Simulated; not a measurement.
The calculation used DFT PBE, scalar-relativistic, plane waves, PAW. Cutoff 420 eV, Γ-centred meshes of about 0.25 Å⁻¹ or finer for metals and 0.3 Å⁻¹ for insulators (2π included), Gaussian smearing. No spin polarisation.

Temperature and zero-point effects are left out.

Two relaxed structures of Hg2H3F:

1.

```xyz
6
Lattice="4.1955 0.0000 0.0000 0.0000 4.1955 0.0000 0.0000 0.0000 7.6264" Properties=species:S:1:pos:R:3 pbc="T T T"
Hg    0.0000    0.0000    0.0775
Hg    2.0977    2.0977    1.7769
H     2.0977    2.0977    5.0361
H     2.0977    2.0977    5.7885
H     0.0000    0.0000    5.0912
F     0.0000    0.0000    4.1482
```

2.

```xyz
6
Lattice="4.6597 0.0000 0.0000 0.0000 3.4030 3.7332 0.0000 -3.4030 3.7332" Properties=species:S:1:pos:R:3 pbc="T T T"
Hg    0.0000    0.0000    0.1126
Hg    2.3299    0.0000    3.7948
H     0.0000    0.0000    1.7014
H     2.3299    1.6633    3.7549
H     2.3299   -1.6633    3.7549
F     0.0000    0.0000    5.5472
```

**Question.** Which form is favoured at zero pressure, and by what margin per atom?

**Answer.** Cell 1 is lower, by 268 meV/atom. Cell 1 has space group P4mm (No. 99), 22.4 Å³/atom and a gap of 2.55 eV on its mesh; cell 2 has space group Amm2 (No. 38), 19.7 Å³/atom and a gap of 3.05 eV. Cell 1 holds H–H pairs as short as in free H₂ molecules (shortest 0.75 Å); in cell 2 the shortest H–H distance is 3.33 Å. In cell 1, Hg on its first site has 1 H at 2.61 Å and 4 Hg at 3.42 Å; around H on its first site lie 1 H at 0.75 Å, 4 H at 2.97 Å, 4 F at 3.10 Å and 1 Hg at 3.26 Å; F is surrounded by 1 H at 0.94 Å; 3 more sites not described. In cell 2, Hg on its first site is surrounded by 1 H at 1.59 Å and 1 F at 2.03 Å; around H on a site of symmetry mm2 lies 1 Hg at 1.59 Å; F has 1 Hg at 2.03 Å; 2 more sites not described. Both come from trial cells of a structure search.

Weakly bound directions are ill-defined at this level, which has no dispersion term (P4mm, Amm2), and this can change margins and order among such cells. These runs have no spin–orbit coupling, which can matter for Hg. Kohn–Sham gaps at this level usually fall short of measured ones. The missing spin–orbit coupling can work the other way here. With hydrogen, zero-point motion can shift such differences by 10 meV/atom or more. With atoms moved at random, cell 1 came back, yet its phonons dip to 11i cm⁻¹, so its stability is open. Other cells relaxed within their symmetry can be saddle points.

Wall times, where recorded: PBE cell relaxation (2 runs, 6 atoms), 17 to 27 s each on one thread; PBE phonon run, 4.9 min on 3 threads. They ran on Intel Xeon Platinum 8488C (Sapphire Rapids). Launch command of the longest: `dft run input.yaml --threads 3 --pin off --max-ram 7680MiB --backend cpu --events-out ev --progress --plain --runs-dir out`. The times give a sense of scale, and aren't a controlled comparison. The hosts were shared, so the times are rough. The program was a development build.
